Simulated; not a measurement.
**La started on a Ti site in rutile TiO2, 72 atoms, charge 0**

Level of theory: DFT, PBEsol, PAW, plane waves.

Command:

```sh
dft run in.yaml --threads 8 --pin off --max-ram 118750MiB --runs-dir r --events-out ev --progress --plain --backend cuda --devices 0,
```

The input less its lattice and atoms (starting moments on atoms near the defect: 1 μB in all):

```yaml
crystal:
  symmetry: { detect: false }
kpoints:
  mp_grid: { grid: [1, 1, 1], shift: [0.25, 0.25, 0.25] }
hamiltonian:
  xc: pbesol
magnetization:
  spin_polarized: true
scf:
  occupations: { method: fermi_dirac, width: 0.01 }
relax:
  f_tol: 0.03
  max_steps: 80
  escape_saddle: false
  adjacent_minimum: "off"
output:
  forces: true
  eigenvalues: true
  populations: true
```

Start:

```xyz
72
Lattice="9.1828 0.0000 0.0000 0.0000 9.1828 0.0000 0.0000 0.0000 8.8166" Properties=species:S:1:pos:R:3 pbc="T T T"
Ti    0.0054    0.0013    0.0164
Ti    0.0241    9.1548    2.9246
Ti    9.1756    9.1729    5.8689
Ti    0.0269    4.5856    8.7789
Ti    0.0070    4.5896    2.9146
Ti    9.1780    4.6013    5.9010
Ti    4.6136    0.0170    8.8069
Ti    4.6154    9.1770    2.9214
Ti    4.5660    9.1677    5.8837
Ti    4.5974    4.6009    0.0017
Ti    4.5736    4.6165    5.9018
Ti    2.2704    2.2996    1.4473
Ti    2.2789    2.2862    4.3996
Ti    2.2890    2.2769    7.3239
Ti    2.2571    6.8781    1.4866
Ti    2.2662    6.8783    4.4204
Ti    2.2783    6.9002    7.3355
Ti    6.8824    2.3150    1.4557
Ti    6.8543    2.2866    4.4247
Ti    6.8932    2.2809    7.3308
Ti    6.8945    6.8940    1.4818
Ti    6.8897    6.8751    4.4072
Ti    6.8854    6.8529    7.3434
La    4.6236    4.5987    2.9262
O     1.4131    1.3655    0.0179
O     1.4137    1.3894    2.9166
O     1.3914    1.4250    5.8898
O     1.3662    5.9930    8.7904
O     1.4210    5.9808    2.9381
O     1.3960    5.9780    5.8923
O     5.9829    1.4084    8.8019
O     5.9872    1.4004    2.9318
O     6.0171    1.3676    5.8701
O     5.9934    5.9952    0.0168
O     6.0086    5.9944    2.9613
O     6.0013    5.9829    5.8601
O     3.2101    3.1893    0.0190
O     3.2142    3.2082    2.9527
O     3.1825    3.1872    5.8968
O     3.1627    7.7966    0.0026
O     3.1797    7.7780    2.9448
O     3.1658    7.8133    5.8663
O     7.7540    3.1679    0.0052
O     7.7830    3.1901    2.9588
O     7.8216    3.1406    5.8666
O     7.7894    7.7676    8.8144
O     7.7902    7.8069    2.9550
O     7.7445    7.8296    5.8466
O     0.9010    3.7093    1.4869
O     0.8877    3.7418    4.3973
O     0.8944    3.7069    7.3473
O     0.8940    8.3015    1.4798
O     0.8978    8.2843    4.4230
O     0.9347    8.3091    7.3564
O     5.5213    3.6668    1.4455
O     5.4867    3.6999    4.4186
O     5.4863    3.6874    7.3777
O     5.5088    8.2656    1.4537
O     5.5010    8.2872    4.3939
O     5.5040    8.2572    7.3448
O     3.6805    0.8959    1.4682
O     3.6579    0.9085    4.4362
O     3.6391    0.8704    7.3434
O     3.6996    5.4686    1.4675
O     3.7085    5.4860    4.4108
O     3.6919    5.5027    7.3719
O     8.3176    0.9000    1.4753
O     8.2820    0.8854    4.4031
O     8.2855    0.9116    7.3501
O     8.2623    5.4795    1.4637
O     8.2612    5.4978    4.4019
O     8.2694    5.5234    7.3516
```

Steps:

```json
{"step": "start", "energy less the first (eV)": "0.000", "largest force component (eV/Å)": "6.050"}
{"step": "1", "energy less the first (eV)": "-4.921", "largest force component (eV/Å)": "2.333"}
{"step": "2", "energy less the first (eV)": "-6.019", "largest force component (eV/Å)": "1.458"}
{"step": "3", "energy less the first (eV)": "-6.383", "largest force component (eV/Å)": "0.475"}
{"step": "4", "energy less the first (eV)": "-6.515", "largest force component (eV/Å)": "0.208"}
{"step": "5", "energy less the first (eV)": "-6.594", "largest force component (eV/Å)": "0.171"}
{"step": "6", "energy less the first (eV)": "-6.609", "largest force component (eV/Å)": "0.151"}
{"step": "7", "energy less the first (eV)": "-6.625", "largest force component (eV/Å)": "0.087"}
{"step": "8", "energy less the first (eV)": "-6.631", "largest force component (eV/Å)": "0.099"}
{"step": "9", "energy less the first (eV)": "-6.633", "largest force component (eV/Å)": "0.017"}
```

End:

```
Ti La O
1.0
     9.18283    0.00000    0.00000
     0.00000    9.18283    0.00000
     0.00000    0.00000    8.81661
Ti La O
23 1 48
Direct
  0.99765 0.00032 0.99956
  0.01384 0.98616 0.33338
  0.99937 0.00218 0.66709
  0.00012 0.49998 0.99976
  0.99305 0.51231 0.33347
  0.99812 0.49822 0.66707
  0.50144 0.00160 0.99954
  0.48758 0.00667 0.33314
  0.49962 0.99952 0.66686
  0.49269 0.49732 0.99184
  0.50242 0.50715 0.67500
  0.23433 0.24763 0.16795
  0.24013 0.25392 0.50277
  0.25273 0.25110 0.83304
  0.25855 0.74354 0.16402
  0.25632 0.74117 0.50258
  0.24438 0.75518 0.83332
  0.75964 0.24267 0.16339
  0.75688 0.24019 0.50345
  0.74851 0.25116 0.83337
  0.74582 0.75975 0.16379
  0.75239 0.76574 0.49857
  0.74858 0.74698 0.83351
  0.53377 0.46621 0.33339
  0.14866 0.15086 0.99552
  0.14628 0.14614 0.33428
  0.14884 0.15179 0.67045
  0.14877 0.65355 0.99926
  0.15210 0.65079 0.33303
  0.14893 0.65305 0.66826
  0.65914 0.14119 0.99569
  0.64272 0.16658 0.33302
  0.65922 0.14093 0.67160
  0.65085 0.65775 0.00143
  0.66047 0.67631 0.33432
  0.65123 0.65842 0.66470
  0.34131 0.34858 0.00189
  0.32354 0.33950 0.33243
  0.34205 0.34889 0.66531
  0.34670 0.85084 0.99838
  0.34910 0.84759 0.33364
  0.34632 0.85090 0.66741
  0.85881 0.34056 0.99513
  0.83301 0.35710 0.33363
  0.85853 0.34065 0.67102
  0.84805 0.85095 0.99621
  0.85373 0.85365 0.33234
  0.84894 0.85120 0.67132
  0.08958 0.40079 0.16876
  0.09037 0.40196 0.49792
  0.10004 0.40689 0.83356
  0.10050 0.90010 0.16302
  0.09977 0.89938 0.50369
  0.09821 0.90164 0.83333
  0.61512 0.38572 0.11381
  0.61388 0.38448 0.55288
  0.60020 0.39969 0.83334
  0.59777 0.90938 0.16875
  0.59905 0.91019 0.49802
  0.59291 0.89978 0.83320
  0.39865 0.10025 0.16482
  0.39924 0.10049 0.50182
  0.40415 0.10282 0.83320
  0.39927 0.60134 0.14874
  0.39836 0.60033 0.51794
  0.39903 0.60071 0.83335
  0.90469 0.09531 0.16765
  0.90449 0.09515 0.49906
  0.90399 0.09589 0.83338
  0.89927 0.60056 0.16489
  0.89956 0.60115 0.50196
  0.89694 0.59561 0.83349
```

Self-consistency was reached.

Time: 23 s of wall time on one NVIDIA GB300 with 8 processor threads, on a host shared with other runs; peak host memory 2 GiB.

(1) How much energy did the relaxation gain, and which atom moved most?

The moment started at 1 μB and ended at 1.0 μB; no other spin state is shown. The one k point has no symmetry partners, which can distort the end along one axis.

## Answers

(1) 6.63 eV in 9 steps, from a start with small random displacements; atom 56 (O) moved 0.51 Å, the median atom 0.07 Å (drift of the whole cell removed).
